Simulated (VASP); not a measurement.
LiTaO3, 10 atoms in the cell. The typed cell holds 10 atoms: a = 5.202 Å, b = 5.221 Å, c = 5.603 Å, α = 117.68°, β = 117.28°, γ = 60.25°. The cell was built by a generator and needn't be a form met in nature.

* Program: VASP 6.6.1
* Task: single point
* Functional: PBE
* Potentials or basis: VASP PAW PBE potentials, release 64 (Li_sv, Ta_pv, O)
* Cutoff: 520 eV
* k mesh: 4 × 4 × 3
* Occupations: fermi-dirac, width 0.05 eV
* Spin: no spin polarisation
* Dipole correction: no
* Further INCAR settings: ALGO = Fast; EDIFF = 1e-07; NBANDS = 43

Potentials or basis: VASP PAW PBE potentials, release 64 (Li_sv, Ta_pv, O).

Run with:

```sh
$ cat potpaw_PBE.64/Li_sv/POTCAR potpaw_PBE.64/Ta_pv/POTCAR potpaw_PBE.64/O/POTCAR > POTCAR
$ mpirun -np 1 vasp_std > vasp.out
```

Hardware: 1 thread of AMD EPYC 9R45 96-Core Processor (Zen 5), with other jobs on the host.

Q: How long does it take, and how much memory?

A: It took 7.7 min on 1 thread of AMD EPYC 9R45 96-Core Processor (Zen 5), on a shared host, peak memory 0.27 GiB. Counts: scf iterations 72, k points 26.
